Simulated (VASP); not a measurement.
# PbF₂: electron-phonon matrix elements along a path, 4 variants

PbF₂, Fm-3m (no. 225), 3 atoms in the cell. PBEsol, electron-phonon matrix elements; PAW potentials Pb_d, F (PBE set).

| Variation | Matrix elements (ELPH_DECOMPOSE) | Coupling from Gamma to X, over all modes and the final bands (meV) | Coupling from Gamma to L, over all modes and the final bands (meV) | Coupling from Gamma to K, over all modes and the final bands (meV) | Coupling from Gamma to W, over all modes and the final bands (meV) | Final bands summed | Time (s) |
|---|---|---|---|---|---|---|---|
| highest valence state at Gamma | VDPR | 1112 | 1086 | 1077 | 1076 | 14 | 2064 |
| lowest conduction state at Gamma | VDPR | 332 | 317 | 356 | 357 | 4 | 2070 |
| highest valence state at Gamma, pseudo matrix elements | VDQ | 1505 | 1469 | 1458 | 1457 | 14 | 2070 |
| lowest conduction state at Gamma, pseudo matrix elements | VDQ | 326 | 317 | 352 | 354 | 4 | 2071 |

Limits: Runs without spin-orbit coupling miss its shifts and splittings of the bands, which are large with heavy elements; the force constants come from a small supercell; values that sum over different numbers of final bands can't be compared.

## Input of the first row

INCAR.step1:
```
ALGO = Normal ; EDIFF = 1E-8
EDIFFG = -0.001 ; EFERMI = MIDGAP
ENCUT = 520 ; GGA = PS
IBRION = 2 ; ISIF = 3
ISMEAR = 0 ; LASPH = True
LCHARG = False ; LREAL = False
LWAVE = False ; NELM = 100
NSW = 60 ; PREC = Accurate
SIGMA = 0.01
```

INCAR.step2, as INCAR.step1 but for:
```
- EDIFFG = -0.001
- IBRION = 2
- ISIF = 3
- NSW = 60
+ LEPSILON = True
```

INCAR.step3:
```
ALGO = Normal ; EDIFF = 1E-6
EFERMI = MIDGAP ; ELPH_POT_GENERATE = True
ELPH_POT_LATTICE = 0.0000000000 2.9468050154 2.9468050154 2.9468050154 0.0000000000 2.9468050154 2.9468050154 2.9468050154 0.0000000000 ; ENCUT = 520
GGA = PS ; IBRION = 6
ISMEAR = 0 ; KPAR = 2
LASPH = True ; LCHARG = False
LREAL = False ; LWAVE = False
NELM = 100 ; NFREE = 2
NSW = 1 ; PHON_BORN_CHARGES = 3.21413 0.00000 0.00000 0.00000 3.21413 0.00000 0.00000 0.00000 3.21413 -1.60707 0.00000 0.00000 0.00000 -1.60707 0.00000 0.00000 0.00000 -1.60707 -1.60707 0.00000 0.00000 0.00000 -1.60707 0.00000 0.00000 0.00000 -1.60707
PHON_DIELECTRIC = 3.40044 0.00000 0.00000 0.00000 3.40044 0.00000 0.00000 0.00000 3.40044 ; POTIM = 0.015
PREC = Accurate ; SIGMA = 0.01
```

INCAR.step4:
```
ALGO = Normal ; EDIFF = 1E-8
EFERMI = MIDGAP ; ELPH_DECOMPOSE = VDPR
ELPH_DRIVER = MELS ; ELPH_IGNORE_IMAG_PHONONS = True
ELPH_NBANDS = 14 ; ELPH_RUN = True
ELPH_SELFEN_BAND_START = 1 ; ELPH_SELFEN_BAND_STOP = 14
ELPH_SELFEN_IKPT = 1 ; ENCUT = 520
GGA = PS ; ISMEAR = 0
LASPH = True ; LCHARG = False
LREAL = False ; LWAVE = False
NELM = 100 ; PREC = Accurate
SIGMA = 0.01
```

KPOINTS.step1:
```
k-points
0
Gamma
  9 9 9
```

KPOINTS.step2:
```
k-points
0
Gamma
  10 10 10
```

KPOINTS.step3:
```
Automatic mesh
0
Gamma
  2 2 2
  0 0 0
```

KPOINTS.step4:
```
k-points
0
Gamma
  6 6 6
```

KPOINTS_ELPH:
```
path GXWKGLUWLK,UX
11
line-mode
reciprocal
 0.0000000000  0.0000000000  0.0000000000  G
 0.5000000000  0.0000000000  0.5000000000  X

 0.5000000000  0.0000000000  0.5000000000  X
 0.5000000000  0.2500000000  0.7500000000  W

 0.5000000000  0.2500000000  0.7500000000  W
 0.3750000000  0.3750000000  0.7500000000  K

 0.3750000000  0.3750000000  0.7500000000  K
[... 10 lines left out ...]

 0.5000000000  0.2500000000  0.7500000000  W
 0.5000000000  0.5000000000  0.5000000000  L

 0.5000000000  0.5000000000  0.5000000000  L
 0.3750000000  0.3750000000  0.7500000000  K

 0.6250000000  0.2500000000  0.6250000000  U
 0.5000000000  0.0000000000  0.5000000000  X
```

POSCAR.step1:
```
PbF2
1.0
    0.0000000000      2.9636600000      2.9636600000
    2.9636600000      0.0000000000      2.9636600000
    2.9636600000      2.9636600000      0.0000000000
Pb F
1 2
Direct
    0.0000000000      0.0000000000      0.0000000000
    0.7500000000      0.7500000000      0.7500000000
    0.2500000000      0.2500000000      0.2500000000
```

POSCAR.step2:
```
Pb F
 1.0000000000000000
     0.0000000000000000    2.9468050153982079    2.9468050153982079
     2.9468050153982079    0.0000000000000000    2.9468050153982079
     2.9468050153982079    2.9468050153982079    0.0000000000000000
 Pb  F
   1   2
Direct
  0.0000000000000000  0.0000000000000000 -0.0000000000000000
  0.7500000000000000  0.7500000000000000  0.7500000000000000
  0.2500000000000000  0.2500000000000000  0.2500000000000000
```

POSCAR.step3:
```
Pb F
 1.0000000000000000
     0.0000000000000000    5.8936100307964159    5.8936100307964159
     5.8936100307964159    0.0000000000000000    5.8936100307964159
     5.8936100307964159    5.8936100307964159    0.0000000000000000
 Pb  F
   8  16
Direct
  0.0000000000000000  0.0000000000000000 -0.0000000000000000
  0.0000000000000000  0.0000000000000000  0.4999999999999999
  0.0000000000000000  0.4999999999999999 -0.0000000000000000
  0.0000000000000001  0.5000000000000001  0.4999999999999999
  0.4999999999999999  0.0000000000000000 -0.0000000000000000
  0.5000000000000001  0.0000000000000001  0.4999999999999999
  0.4999999999999999  0.4999999999999999 -0.0000000000000000
  0.4999999999999999  0.4999999999999999  0.4999999999999999
  0.3750000000000000  0.3750000000000000  0.3750000000000000
  0.3749999999999999  0.3749999999999999  0.8750000000000000
  0.3750000000000002  0.8750000000000000  0.3749999999999998
  0.3749999999999999  0.8750000000000000  0.8750000000000000
  0.8750000000000000  0.3750000000000002  0.3749999999999998
  0.8750000000000000  0.3749999999999999  0.8750000000000000
  0.8750000000000000  0.8750000000000000  0.3749999999999999
  0.8750000000000000  0.8750000000000000  0.8750000000000000
  0.1250000000000000  0.1250000000000000  0.1250000000000000
  0.1249999999999999  0.1249999999999999  0.6250000000000000
  0.1249999999999999  0.6250000000000000  0.1250000000000001
  0.1249999999999999  0.6250000000000000  0.6250000000000000
  0.6250000000000000  0.1249999999999999  0.1250000000000001
  0.6250000000000000  0.1249999999999999  0.6250000000000000
  0.6250000000000000  0.6250000000000000  0.1249999999999999
  0.6250000000000000  0.6250000000000000  0.6250000000000000
```

Commands (each step's output is kept before the next begins):
```
cat potpaw_PBE.64/Pb_d/POTCAR potpaw_PBE.64/F/POTCAR > POTCAR
cp INCAR.step1 INCAR
cp KPOINTS.step1 KPOINTS
cp POSCAR.step1 POSCAR
mpirun -np 4 vasp_std > vasp.out
cp CONTCAR POSCAR
cp INCAR.step2 INCAR
cp KPOINTS.step2 KPOINTS
cp POSCAR.step2 POSCAR
mpirun -np 4 vasp_std > vasp.out
cp INCAR.step3 INCAR
cp KPOINTS.step3 KPOINTS
cp POSCAR.step3 POSCAR
mpirun -np 4 vasp_std > vasp.out
cp CONTCAR_ELPH POSCAR
cp INCAR.step4 INCAR
cp KPOINTS.step4 KPOINTS
mpirun -np 4 vasp_std > vasp.out
```

Changes of the last row against the first:
```
(step 4)
- ELPH_DECOMPOSE = VDPR
- ELPH_SELFEN_BAND_STOP = 14
- ELPH_NBANDS = 14
+ ELPH_DECOMPOSE = VDQ
+ ELPH_SELFEN_BAND_STOP = 18
+ ELPH_NBANDS = 18
```

VASP 6.6.1 took 2064 s on 4 cores (Intel Xeon Platinum 8259CL @ 2.50GHz (Skylake/Cascade Lake)), a shared host.
